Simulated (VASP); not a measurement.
# Fe (Pm-3m) in VASP: a series of runs

Runs on Fe. Level: LDA. Tasks: single point, relaxation of cell and atoms.

Program: VASP 6.6.1. These are calculated values, not measurements. Logs are shortened: lines on timing, memory, paths and dates and some standing lists are left out, and cuts for length are marked.

**1. Starting point**

The structure is cubic, space group Pm-3m (No. 221). The conventional cell has a = 2.213 Å, b = 2.213 Å, c = 2.213 Å, α = 90.00°, β = 90.00°, γ = 90.00°. Around Fe (site symmetry m-3m) lie 6 Fe at 2.21 Å.

This isn't the form of Fe at room conditions, which is bcc.

**2. Single point, LDA**

INCAR

```
SYSTEM = Fe
  ALGO = Normal
  EDIFF = 1E-6
  ENCUT = 520
  ISIF = 2
  ISMEAR = -1
  LASPH = .True.
  LCHARG = .True.
  LELF = .True.
  LREAL = .False.
  LVHAR = .True.
  LWAVE = .False.
  NBANDS = 10
  NELM = 60
  PREC = Accurate
  SIGMA = 0.1
```

KPOINTS

```
k-points
0
Gamma
  23 23 23
  0 0 0
```

POSCAR

```
Fe
1.0
    2.2130377553      0.0000000000      0.0000000000
    0.0000000000      2.2130377553      0.0000000000
    0.0000000000      0.0000000000      2.2130377553
Fe
1
Direct
    0.0000000000      0.0000000000      0.0000000000
```

Potentials or basis: VASP PAW LDA potentials, release 64 (Fe).

Started as:

```bash
cat potpaw_LDA.64/Fe/POTCAR > POTCAR
mpirun -np 1 vasp_std > vasp.out
```

OUTCAR:

```text
SYSTEM = Fe
   EDIFF = 1E-6
   ENCUT = 520
   ISIF = 2
   ISMEAR = -1
   LASPH = .True.
   LREAL = .False.
   NELM = 60
   PREC = Accurate

 ion  position               nearest neighbor table
   1  0.000  0.000  0.000-

  LATTYP: Found a simple cubic cell.
 ALAT       =     2.2130377553

  Lattice vectors:

 A1 = (   2.2130377553,   0.0000000000,   0.0000000000)
 A2 = (   0.0000000000,   2.2130377553,   0.0000000000)
 A3 = (   0.0000000000,   0.0000000000,   2.2130377553)

Analysis of symmetry for initial positions (statically):
=====================================================================
 Subroutine PRICEL returns:
 Original cell was already a primitive cell.

 Routine SETGRP: Setting up the symmetry group for a
 simple cubic supercell.

 Subroutine GETGRP returns: Found 48 space group operations
 (whereof 48 operations were pure point group operations)
 out of a pool of 48 trial point group operations.

The static configuration has the point symmetry O_h .

Analysis of symmetry for dynamics (positions and initial velocities):
=====================================================================
 Subroutine PRICEL returns:
 Original cell was already a primitive cell.

 Routine SETGRP: Setting up the symmetry group for a
 simple cubic supercell.

 Subroutine GETGRP returns: Found 48 space group operations
 (whereof 48 operations were pure point group operations)
 out of a pool of 48 trial point group operations.

The dynamic configuration has the point symmetry O_h .

 Subroutine INISYM returns: Found 48 space group operations
 (whereof 48 operations are pure point group operations),
 and found     1 'primitive' translations

----------------------------------------------------------------------------------------

                                     Primitive cell

  volume of cell :      10.8384

  direct lattice vectors                    reciprocal lattice vectors
     2.213037755  0.000000000  0.000000000     0.451867573  0.000000000  0.000000000
     0.000000000  2.213037755  0.000000000     0.000000000  0.451867573  0.000000000
     0.000000000  0.000000000  2.213037755     0.000000000  0.000000000  0.451867573

  length of vectors
     2.213037755  2.213037755  2.213037755     0.451867573  0.451867573  0.451867573

  position of ions in fractional coordinates (direct lattice)
     0.000000000  0.000000000  0.000000000

  ion indices of the primitive-cell ions
   primitive index   ion index
                 1           1

----------------------------------------------------------------------------------------

 KPOINTS: k-points

Automatic generation of k-mesh.
 Grid dimensions read from file:
 generate k-points for:   23   23   23

 Generating k-lattice:

  Cartesian coordinates                     Fractional coordinates (reciprocal lattice)
     0.019646416  0.000000000  0.000000000     0.043478261  0.000000000  0.000000000
     0.000000000  0.019646416  0.000000000     0.000000000  0.043478261  0.000000000
     0.000000000  0.000000000  0.019646416     0.000000000  0.000000000  0.043478261

  Length of vectors
     0.019646416  0.019646416  0.019646416

  Shift w.r.t. Gamma in fractional coordinates (k-lattice)
     0.000000000  0.000000000  0.000000000

 Subroutine IBZKPT returns following result:
 ===========================================

 Found    364 irreducible k-points:

 Following reciprocal coordinates:
            Coordinates               Weight
  0.000000  0.000000  0.000000      1.000000
  0.043478  0.000000  0.000000      6.000000
  0.086957  0.000000  0.000000      6.000000
  0.130435  0.000000  0.000000      6.000000
  0.173913  0.000000  0.000000      6.000000
  0.217391  0.000000  0.000000      6.000000
[... 16 lines left out ...]
  0.478261  0.043478  0.000000     24.000000
  0.086957  0.086957  0.000000     12.000000
 [... further k-points ...]
   k-points           NKPTS =    364   k-points in BZ     NKDIM =    364   number of bands    NBANDS=     10
   number of dos      NEDOS =    301   number of ions     NIONS =      1
   total plane-waves  NPLWV =   4096
   dimension x,y,z NGX =    16 NGY =   16 NGZ =   16
   dimension x,y,z NGXF=    32 NGYF=   32 NGZF=   32
   ions per type =               1
   NGX,Y,Z   is equivalent  to a cutoff of  12.02, 12.02, 12.02 a.u.
   NGXF,Y,Z  is equivalent  to a cutoff of  24.04, 24.04, 24.04 a.u.
 SYSTEM =  Fe
   PREC   = accura    normal or accurate (medium, high low for compatibility)
   ISTART =      0    job   : 0-new  1-cont  2-samecut
   ICHARG =      2    charge: 1-file 2-atom 10-const
   ISPIN  =      1    spin polarized calculation?
   LNONCOLLINEAR =      F non collinear calculations
   LSORBIT =      F    spin-orbit coupling
   LASPH  =      T    aspherical Exc in radial PAW
   ENCUT  =  520.0 eV  38.22 Ry    6.18 a.u.   4.11  4.11  4.11*2*pi/ulx,y,z
   NELM   =     60;   NELMIN=  2; NELMDL= -5     # of ELM steps
   EDIFF  = 0.1E-05   stopping-criterion for ELM
   LREAL  =      F    real-space projection
   EDIFFG = 0.1E-04   stopping-criterion for IOM
   NSW    =      0    number of steps for IOM
   IBRION =     -1    ionic relax: 0-MD 1-quasi-New 2-CG
   NFREE  =      0    steps in history (QN), initial steepest desc. (CG)
   ISIF   =      2    stress and relaxation
   ISYM   =      2    0-nonsym 1-usesym 2-fastsym
   POTIM  = 0.5000    time-step for ionic-motion
   TEBEG  =    0.0;   TEEND  =   0.0 temperature during run
   PSTRESS=    0.0 pullay stress
   NELECT =       8.0000    total number of electrons
   NUPDOWN=      -1.0000    fix difference up-down
   EMIN   =  10.00;   EMAX   =-10.00  energy-range for DOS
   EFERMI =   0.00;   METHOD = LEGACY
   ISMEAR =    -1;   SIGMA  =   0.10  broadening in eV -4-tet -1-fermi 0-gaus
   EFERMI_NEDOS =   21; number of points for ismear=-14 and -15
   IALGO  =     38    algorithm
   IMIX   =      4    mixing-type and parameters
     AMIX     =   0.40;   BMIX     =  1.00
     AMIX_MAG =   1.60;   BMIX_MAG =  1.00
  volume/ion in A,a.u.               =      10.84        73.14
  Fermi-wavevector in a.u.,A,eV,Ry     =   1.479504  2.795856 29.782210  2.188931
  Thomas-Fermi vector in A             =   2.593653
   LORBIT       =      0    0 simple, 1 ext, 2 COOP (PROOUT), +10 PAW based schemes
   GGA     = CA    functional components
   LHFCALC =     F    Hartree Fock is set to
   AEXX    =    0.0000 exact exchange contribution
   IVDW    =     0    specifies the selected vdW correction
   LEPSILON=     F    determine dielectric tensor
   LRPA    =     F    only Hartree local field effects (RPA)
 non-spin polarized calculation
  energy-cutoff  :      520.00
  volume of cell :       10.84
 maximum number of plane-waves:       301
   NGX =  9   NGY =  9   NGZ =  9

 number of electron       7.9999985 magnetization

 Free energy of the ion-electron system (eV)
  ---------------------------------------------------
  ext. energy  EPLUGINS =         0.00000000
  ---------------------------------------------------
  free energy    TOTEN  =        -8.38432534 eV

  energy without entropy =       -8.31591446  energy(sigma->0) =       -8.35011990

 E-fermi :   6.4199     XC(G=0): -13.5919

 val. band max:        6.4186864551   @ k =   0.3478   0.2609   0.1304
 cond. band min:       6.4203295557   @ k =   0.4348   0.2174   0.2174
 fundamental gap:      0.0016431006
 Fermi energy:         6.4199498494

 k-point     1 :       0.0000    0.0000    0.0000
  band No.  band energies     occupation
      1      -2.2464      2.00000
      2       2.2166      2.00000
      3       2.2166      2.00000
      4       7.5023      0.00004
      5       7.5023      0.00004
      6       7.5023      0.00004
      7      28.0351      0.00000
      8      28.0351      0.00000
      9      28.0351      0.00000
     10      32.4072      0.00000

 k-point     2 :       0.0435    0.0000    0.0000
  band No.  band energies     occupation
      1      -2.1813      2.00000
      2       2.2291      2.00000
      3       2.2584      2.00000
      4       7.4649      0.00006
      5       7.4649      0.00006
      6       7.5052      0.00004
      7      27.2030      0.00000
      8      28.1281      0.00000
      9      28.1281      0.00000
     10      32.3913      0.00000

 k-point     3 :       0.0870    0.0000    0.0000
  band No.  band energies     occupation
      1      -1.9884      2.00000
      2       2.2657      2.00000
      3       2.3822      2.00000
      4       7.3565      0.00017
      5       7.3565      0.00017
      6       7.5138      0.00004
      7      25.5163      0.00000
      8      28.4037      0.00000
      9      28.4037      0.00000
     10      32.3444      0.00000

 k-point     4 :       0.1304    0.0000    0.0000
  band No.  band energies     occupation
      1      -1.6753      2.00000
      2       2.3242      2.00000
      3       2.5831      2.00000
      4       7.1882      0.00092
      5       7.1882      0.00092
      6       7.5275      0.00003
      7      23.6393      0.00000
      8      28.8517      0.00000
      9      28.8517      0.00000
     10      32.2663      0.00000

 k-point     5 :       0.1739    0.0000    0.0000
  band No.  band energies     occupation
      1      -1.2547      2.00000
      2       2.4007      2.00000
      3       2.8526      2.00000
      4       6.9761      0.00766
      5       6.9761      0.00765
      6       7.5452      0.00003
      7      21.7627      0.00000
      8      29.4575      0.00000
      9      29.4575      0.00000
     10      32.1583      0.00000

 k-point     6 :       0.2174    0.0000    0.0000
  band No.  band energies     occupation
      1      -0.7444      2.00000
      2       2.4901      2.00000
      3       3.1784      2.00000
      4       6.7389      0.07913
      5       6.7389      0.07913
      6       7.5656      0.00002
      7      19.9555      0.00000
      8      30.2043      0.00000
      9      30.2043      0.00000
     10      32.0230      0.00000
[... 183 lines left out ...]
 k-point    21 :       0.3913    0.0435    0.0000
  band No.  band energies     occupation
      1       1.6435      2.00000
      2       2.8804      2.00000
      3       4.5453      2.00000
      4       5.9026      1.98874
      5       6.0304      1.96015
      6       7.6118      0.00001
      7      14.1753      0.00000
      8      30.9019      0.00000
      9      33.6293      0.00000
     10      34.3534      0.00000

 k-point    22 :       0.4348    0.0435    0.0000
  band No.  band energies     occupation
      1       2.0668      2.00000
      2       2.9343      2.00000
      3       4.6960      2.00000
      4       5.7882      1.99640
      5       6.0589      1.94735
      6       7.6235      0.00001
      7      13.3001      0.00000
      8      30.9723      0.00000
      9      34.2307      0.00000
     10      35.5615      0.00000

 k-point    23 :       0.4783    0.0435    0.0000
  band No.  band energies     occupation
      1       2.3016      2.00000
      2       2.9629      2.00000
      3       4.7473      2.00000
      4       5.7294      1.99800
      5       6.1191      1.90595
      6       7.6296      0.00001
      7      12.8216      0.00000
      8      30.9874      0.00000
      9      34.6552      0.00000
     10      36.2148      0.00000

 k-point    24 :       0.0870    0.0870    0.0000
  band No.  band energies     occupation
      1      -1.7335      2.00000
      2       2.3719      2.00000
      3       2.4919      2.00000
      4       7.2074      0.00076
      5       7.3437      0.00019
      6       7.3956      0.00012
      7      25.5335      0.00000
      8      26.0932      0.00000
      9      28.7677      0.00000
     10      33.0869      0.00000

 [... further k-points ...]

------------------------ aborting loop because EDIFF is reached ----------------------------------------

  FORCE on cell =-STRESS in cart. coord.  units (eV):
  Direction    XX          YY          ZZ          XY          YZ          ZX
  --------------------------------------------------------------------------------------
  -------------------------------------------------------------------------------------
  Total       -0.0571320     -0.0571320     -0.0571320      0.0000000     -0.0000000     -0.0000000
  in kB       -8.4454705     -8.4454705     -8.4454705      0.0000000     -0.0000000     -0.0000000
  external PRESSURE =      -8.4454705 kB  Pullay stress =       0.0000000 kB

 VOLUME and BASIS-vectors are now :
 -----------------------------------------------------------------------------
  energy-cutoff  :      520.00
  volume of cell :       10.84
      direct lattice vectors                 reciprocal lattice vectors
     2.213037755  0.000000000  0.000000000     0.451867573  0.000000000  0.000000000
     0.000000000  2.213037755  0.000000000     0.000000000  0.451867573  0.000000000
     0.000000000  0.000000000  2.213037755     0.000000000  0.000000000  0.451867573

 POSITION                                       TOTAL-FORCE (eV/Angst)
 -----------------------------------------------------------------------------------
      0.00000      0.00000      0.00000         0.000000      0.000000      0.000000
 -----------------------------------------------------------------------------------
    total drift:                               -0.000000      0.000000      0.000000

  FREE ENERGIE OF THE ION-ELECTRON SYSTEM (eV)
  ---------------------------------------------------
  free  energy   TOTEN  =        -8.3843253395 eV

  energy  without entropy=       -8.3159144632  energy(sigma->0) =       -8.35011990
```

Wall time 9.9 s (1 thread of AMD EPYC 9R45 (Zen 5), shared host); peak memory 0.11 GiB.

What came out:

- Free energy: -8.3843 eV
- Pressure: -0.8 GPa
- Band gap on the k mesh: none (metal or under the smearing width)

Levels at points of the mesh, in eV from the Fermi level:
| k point | band 1 | band 2 | band 3 | band 4 | band 5 | band 6 | band 7 | band 8 | band 9 |
| --- | --- | --- | --- | --- | --- | --- | --- | --- | --- |
| (0.00, 0.00, 0.00) | -8.67 | -4.20 | -4.20 | 1.08 | 1.08 | 1.08 | 21.62 | 21.62 | 21.62 |

Caveat: the run has no spin polarisation. Spin polarisation is off, so any magnetic state and its effect on volume and gap are missing.

**3. Single point, LDA**

This run uses another cell than the first one, of 11.71 Å³/atom, 1.080 times its volume.

INCAR

```
SYSTEM = Fe
ALGO     = Normal         ! electronic algorithm
EDIFF    = 1E-6           ! SCF threshold, eV
ENCUT    = 520            ! plane-wave cutoff, eV
ISIF     = 2              ! what is computed and relaxed
ISMEAR   = -1             ! smearing method
LASPH    = .TRUE.         ! aspherical terms in the spheres
LCHARG   = .FALSE.        ! write CHGCAR
LREAL    = .FALSE.        ! projectors in reciprocal space
LWAVE    = .FALSE.        ! write WAVECAR
NBANDS   = 10             ! bands
NELM     = 80             ! most SCF steps
PREC     = Accurate       ! precision mode
SIGMA    = 0.1            ! smearing width, eV
```

KPOINTS

```
k-points
0
G
  16 16 16
  0 0 0
```

POSCAR

```
Fe
1.0
    2.2705447984      0.0000000000      0.0000000000
    0.0000000000      2.2705447984      0.0000000000
    0.0000000000      0.0000000000      2.2705447984
Fe
1
Direct
    0.0000000000      0.0000000000      0.0000000000
```

Potentials or basis: VASP PAW LDA potentials, release 64 (Fe).

Started as:

```bash
cat potpaw_LDA.64/Fe/POTCAR > POTCAR
mpirun -np 1 vasp_std > vasp.out
```

It took 6.7 s on 1 thread of AMD EPYC 9R45 (Zen 5), shared host; peak memory 0.1 GiB.

Results (log left out):

```yaml
Free_energy: -8.3330 eV
Pressure: -16.9 GPa
Band_gap_on_the_k_mesh: none (metal or under the smearing width)
```

Levels at points of the mesh, in eV from the Fermi level:
| k point | band 1 | band 2 | band 3 | band 4 | band 5 | band 6 | band 7 | band 8 | band 9 |
| --- | --- | --- | --- | --- | --- | --- | --- | --- | --- |
| (0.00, 0.00, 0.00) | -8.20 | -3.77 | -3.77 | 0.97 | 0.97 | 0.97 | 20.61 | 20.61 | 20.61 |
| (0.50, 0.00, 0.00) | -3.87 | -3.14 | -1.11 | -0.62 | -0.62 | 1.11 | 5.76 | 24.10 | 27.69 |
| (0.50, 0.50, 0.00) | -4.81 | -2.56 | -0.29 | -0.29 | 2.08 | 5.83 | 5.83 | 12.50 | 14.40 |
| (0.50, 0.50, 0.50) | -3.45 | -3.45 | -3.45 | 2.16 | 2.16 | 13.09 | 13.48 | 13.48 | 13.48 |

Caveat: so large a pressure means that the cell lies far from this level's equilibrium, or that cutoff or potentials fall short; the run has no spin polarisation. Spin polarisation is off, so any magnetic state and its effect on volume and gap are missing.

**4. Single point, LDA**

This run uses another cell than the first one, of 11.27 Å³/atom, 1.040 times its volume.

INCAR

```
SYSTEM = Fe
  PREC = Accurate
  ENCUT = 520
  EDIFF = 1E-6
  ISMEAR = -1
  SIGMA = 0.1
  LREAL = .FALSE.
  LASPH = .TRUE.
  NELM = 80
  ALGO = Normal
  ISIF = 2
  LWAVE = .FALSE.
  LCHARG = .FALSE.
  NBANDS = 10
```

KPOINTS

```
regular mesh
0
G
  16 16 16
  0 0 0
```

POSCAR

```
Fe
1.0
    2.2421600128      0.0000000000      0.0000000000
    0.0000000000      2.2421600128      0.0000000000
    0.0000000000      0.0000000000      2.2421600128
Fe
1
Direct
    0.0000000000      0.0000000000      0.0000000000
```

Started as:

```bash
cat potpaw_LDA.64/Fe/POTCAR > POTCAR
mpirun -np 1 vasp_std > vasp.out
```

Wall time 7.2 s (1 thread of AMD EPYC 9R45 (Zen 5), shared host); peak memory 0.09 GiB.

It converged, with:

```
Free energy            : -8.3695 eV
Pressure               : -9.8 GPa
Band gap on the k mesh : none (metal or under the smearing width)
```

Levels at points of the mesh, in eV from the Fermi level:
| k point | band 1 | band 2 | band 3 | band 4 | band 5 | band 6 | band 7 | band 8 | band 9 |
| --- | --- | --- | --- | --- | --- | --- | --- | --- | --- |
| (0.00, 0.00, 0.00) | -8.43 | -3.98 | -3.98 | 1.02 | 1.02 | 1.02 | 21.10 | 21.10 | 21.10 |
| (0.50, 0.00, 0.00) | -4.01 | -3.31 | -1.19 | -0.66 | -0.66 | 1.17 | 6.04 | 24.44 | 28.28 |
| (0.50, 0.50, 0.00) | -5.09 | -2.67 | -0.30 | -0.30 | 2.19 | 5.99 | 5.99 | 12.78 | 15.02 |
| (0.50, 0.50, 0.50) | -3.66 | -3.66 | -3.66 | 2.28 | 2.28 | 13.15 | 13.95 | 13.95 | 13.95 |

Caveat: the run has no spin polarisation. Spin polarisation is off, so any magnetic state and its effect on volume and gap are missing.

**5. Single point, LDA**

INCAR

```
SYSTEM = Fe
PREC     = Accurate       ! precision mode
ENCUT    = 520            ! plane-wave cutoff, eV
EDIFF    = 1E-6           ! SCF threshold, eV
ISMEAR   = -1             ! smearing method
SIGMA    = 0.1            ! smearing width, eV
LREAL    = .False.        ! projectors in reciprocal space
LASPH    = .True.         ! aspherical terms in the spheres
NELM     = 100            ! most SCF steps
ALGO     = Normal         ! electronic algorithm
ISIF     = 2              ! what is computed and relaxed
LWAVE    = .False.        ! write WAVECAR
LCHARG   = .False.        ! write CHGCAR
NBANDS   = 10             ! bands
```

KPOINTS

```
Automatic mesh
0
Gamma
  13 13 13
  0 0 0
```

POSCAR

```
Fe
1.0
    2.2130377553      0.0000000000      0.0000000000
    0.0000000000      2.2130377553      0.0000000000
    0.0000000000      0.0000000000      2.2130377553
Fe
1
Direct
    0.0000000000      0.0000000000      0.0000000000
```

Started as:

```bash
cat potpaw_LDA.64/Fe/POTCAR > POTCAR
mpirun -np 1 vasp_std > vasp.out
```

Run time: 2.9 s. Hardware: 1 thread of AMD EPYC 9R45 (Zen 5), shared host; peak memory 0.08 GiB.

It converged, with:

```
Free energy            : -8.3825 eV
Pressure               : -0.8 GPa
Band gap on the k mesh : none (metal or under the smearing width)
```

Levels at points of the mesh, in eV from the Fermi level:
| k point | band 1 | band 2 | band 3 | band 4 | band 5 | band 6 | band 7 | band 8 | band 9 |
| --- | --- | --- | --- | --- | --- | --- | --- | --- | --- |
| (0.00, 0.00, 0.00) | -8.67 | -4.20 | -4.20 | 1.08 | 1.08 | 1.08 | 21.62 | 21.62 | 21.62 |

Caveat: the run has no spin polarisation. Spin polarisation is off, so any magnetic state and its effect on volume and gap are missing.

(Continued in part 2 of 2.)
